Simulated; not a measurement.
The system is CrN.

```
CELL_PARAMETERS angstrom
0.00000 2.37642 2.37642
2.37642 0.00000 2.37642
2.37642 2.37642 0.00000
ATOMIC_POSITIONS crystal
Cr 0.00000 0.00000 0.00000
N 0.25000 0.25000 0.25000
```

The cell comes from a database or a generator and needn't be the stable form of this composition.

- Program: an electronic-structure code
- Task: relaxation of cell and atoms
- Functional: HSE03
- Potentials or basis: built-in PAW
- Cutoff: 420 eV (not typed: the program's choice for these potentials)
- k mesh: 5 × 5 × 5
- Occupations: fermi-dirac, width 0.05 eV
- Spin: collinear spin, ferromagnetic start
- Starting moments: [3.0, 0.0] μB

At the start: volume 13.42 Å³/atom.

Problem. How do energy, volume and symmetry change on relaxing?

Solution. It ends after 13 steps and the volume is 10.56 Å³/atom (-21.3 %); space group F-43m (No. 216, to 0.05 Å); moment 2.20 μB per cell.

The path:
```csv
step,energy change (eV),largest force (eV/Å),volume (Å³)
1,0.0000,0.0000,26.84
2,-0.2865,0.0000,24.03
3,-0.4081,0.0000,22.41
4,-0.4497,0.0000,21.34
5,-0.4499,0.0000,21.28
6,-0.4500,0.0000,21.26
7,-0.4435,0.0000,21.26
8,-0.4441,0.0000,21.21
9,-0.4446,0.0000,21.07
10,-0.4445,0.0000,21.13
11,-0.4443,0.0000,21.13
12,-0.4443,0.0000,21.13
13,-0.4443,0.0000,21.13
```

Final structure:
```yaml
crystal:
  lattice:
    - [0.00000, 2.19411, 2.19411]
    - [2.19411, 0.00000, 2.19411]
    - [2.19411, 2.19411, 0.00000]
  atoms:
    - { symbol: Cr, position: [0.00000, 0.00000, 0.00000] }
    - { symbol: N, position: [0.25000, 0.25000, 0.25000] }
```

Caveat: the k mesh is coarse (spacing up to 0.46 Å⁻¹), so the values aren't converged, least of all with exact exchange; the magnetic or orbital state may not be the lowest; the volume moved by over 15 %; the plane-wave basis is chosen anew once the cell has moved, so the energies of steps on either side of that aren't comparable; the pressure holds a Pulay correction of +0.4 GPa for the finite cutoff; a cell with one magnetic atom can't hold antiferromagnetic order, which such compounds often take; the PAW data sets come from PBE, with cores solved anew for the run's functional, which leaves a small shift of forces and pressure.

Run time: the HSE03 cell relaxation behind this (2 atoms in its input) took 1.7 min of wall time on one NVIDIA H100 GPU, with 2 threads of AMD EPYC 7R13 (Zen 3). The host was shared with other jobs. The program was a development build.
